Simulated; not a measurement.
Structure search for DyBe

Method: DFT PBE, scalar-relativistic, plane waves, PAW, and for the lanthanide a 4f-in-core norm-conserving potential. All cells share a 630 eV cutoff and Γ-centred k meshes spaced at most about 0.3 Å⁻¹ (about 0.25 or finer for metals, 2π included). No spin polarisation.

The zero of energy is the elements' standard structures at the same level; no fitted shifts are applied.

These are static total energies at zero pressure. Larger cells and other orderings weren't all tried, so the list isn't exhaustive.

Invented guesses were relaxed alike, and ends that match in structure were merged. ΔE counts from the first row. Coordination counts all near atoms (those within 1.25 times the shortest distance at each site; a plus sign parts nearer from farther groups). The ends were matched against large subsets of the Crystallography Open Database and the Materials Project, so a missing match doesn't prove that a structure is unreported.

```
#                             reached from               type and space group  atoms  Å³/atom    coordination  ΔE (meV/atom)  gap on mesh (eV)  in databases
1    BaSi type (Cmcm), changed on relaxing                 P6_3/mmc (No. 194)      4     19.4   Dy 3+12, Be 2              0              0.00      no match
2                     BaPt type (P6_3/mmc)                 P6_3/mmc (No. 194)      4     19.8    Dy 6+6, Be 2             50              0.00      no match
3  FeNi type (P4/mmm), changed on relaxing  caesium chloride, Pm-3m (No. 221)      2     19.6  Dy 8+6, Be 8+6             97              0.00      no match
```

The lowest: Space group P6_3/mmc (No. 194), hexagonal, a = 4.718 Å, c = 4.032 Å. Dy has 3 Be at 2.72 Å, 6 Dy at 3.39 Å, 6 Be at 3.39 Å and 2 Dy at 4.03 Å; Be has 2 Be at 2.02 Å and 3 Dy at 2.72 Å. Its energy over the elements is +0.02 eV/atom. The formation energy is too near zero to say whether this cell lies below the elements. An observed structure of this formula, if there is one, may be missing.

```
Dy Be
1.0
     4.71785    0.00000    0.00000
    -2.35892    4.08578    0.00000
     0.00000    0.00000    4.03249
Dy Be
2 2
Cartesian
  0.0000 2.7239 1.0081
  2.3589 1.3619 3.0244
  0.0000 0.0000 1.0081
  0.0000 0.0000 3.0244
```

The second: Space group P6_3/mmc (No. 194), hexagonal, a = 4.768 Å, c = 4.029 Å. Dy has 6 Be at 2.93 Å, 6 Dy at 3.41 Å and 2 Dy at 4.03 Å; Be has 2 Be at 2.01 Å and 6 Dy at 2.93 Å. Counting all near atoms, the first has Dy 3+12, Be 2 and the second has Dy 6+6, Be 2. Cells relaxed within their symmetry can be saddle points.

```xyz
4
Lattice="4.7685 0.0000 0.0000 -2.3842 4.1296 0.0000 0.0000 0.0000 4.0287" Properties=species:S:1:pos:R:3 pbc="T T T"
Dy    0.0000    2.7531    1.0072
Dy    2.3842    1.3765    3.0215
Be    0.0000    0.0000    0.0000
Be    0.0000    0.0000    2.0143
```

Some structure types and database cells were kept out of the candidates from the start, so a known form may be missing.

The lanthanide is trivalent by construction, without f bands, f moments or other valences. The reference runs of the other elements, and any phases without the lanthanide, used 420 eV, which shifts energies against them by under 10 meV/atom. The lanthanide's reference is the lowest of its hcp, dhcp and fcc cells.
